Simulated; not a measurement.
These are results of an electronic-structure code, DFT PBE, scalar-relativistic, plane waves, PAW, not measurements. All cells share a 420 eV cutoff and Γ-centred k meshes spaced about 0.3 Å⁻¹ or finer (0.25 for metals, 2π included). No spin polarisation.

All energies are static (0 K, no zero-point motion).

Two relaxed structures of Te3O:

A.

```
CELL_PARAMETERS angstrom
4.50738 0.00000 0.00000
0.00000 3.24244 0.00000
-1.28186 0.00000 7.67448
ATOMIC_POSITIONS crystal
Te 0.02844 0.50000 0.03800
Te 0.26101 0.50000 0.68022
Te 0.77537 0.50000 0.38154
O 0.46021 0.50000 0.11516
```

B.

```
CELL_PARAMETERS angstrom
3.90210 0.00000 0.00000
0.00000 3.90210 0.00000
0.00000 0.00000 13.89712
ATOMIC_POSITIONS crystal
Te 0.50000 0.00000 0.53867
Te 0.00000 0.50000 0.79161
Te 0.50000 0.00000 0.90612
Te 0.00000 0.50000 0.09388
Te 0.50000 0.00000 0.20839
Te 0.00000 0.50000 0.46133
O 0.50000 0.50000 0.00000
O 0.00000 0.00000 0.00000
```

**Question.** Which is lower in energy, and by how much?

**Answer.** A is lower, by 93 meV/atom. A has space group Pm (No. 6), 28.0 Å³/atom and no gap on its mesh; B has space group P4/nmm (No. 129), 26.5 Å³/atom and no gap. Counting Te atoms around O (those within 1.25 times the shortest such distance or 1.15 times the sum of covalent radii; a plus sign parts nearer from farther groups), A has O 1+1 and B has O 4. A holds Te–Te units of three or more atoms (shortest 2.92 Å); B holds Te–Te nets (shortest 2.96 Å). In A, around Te on its first site lie 1 O at 1.94 Å, 1 O at 2.73 Å and 4 Te at 3.07–3.24 Å; Te on its second site is surrounded by 1 Te at 2.92 Å, 3 Te at 3.13–3.24 Å, 1 O at 3.36 Å and 1 Te at 3.54 Å; around O lie 1 Te at 1.94 Å, 1 Te at 2.31 Å, 1 Te at 2.73 Å, 2 O at 3.24 Å and 1 Te at 3.36 Å; 1 more site not described. In B, around Te on its first site lie 4 Te at 2.96 Å; Te on its second site has 4 Te at 3.19 Å and 4 O at 3.49 Å; around O lie 4 Te at 2.35 Å, 4 O at 2.76 Å and 4 Te at 3.49 Å; 1 more site not described. Both come from trial cells of a structure search.

Weakly bound directions are ill-defined at this level, which has no dispersion term (P4/nmm), and this can change margins and order among such cells. These runs have no spin–orbit coupling, which can matter for Te. Cells relaxed within their symmetry can be saddle points.

Two of the runs behind this (PBE cell relaxation; inputs of 4 to 8 atoms) needed 5.6 min of wall time each, on 1 to 4 threads of Intel Xeon at 2.5 GHz (Skylake/Cascade Lake). Launch command of the longer: `dft run input.yaml --threads 4 --pin off --max-ram 10240MiB --backend cpu --events-out ev --progress --plain --runs-dir out`. The hosts were shared, and the program was a development build.
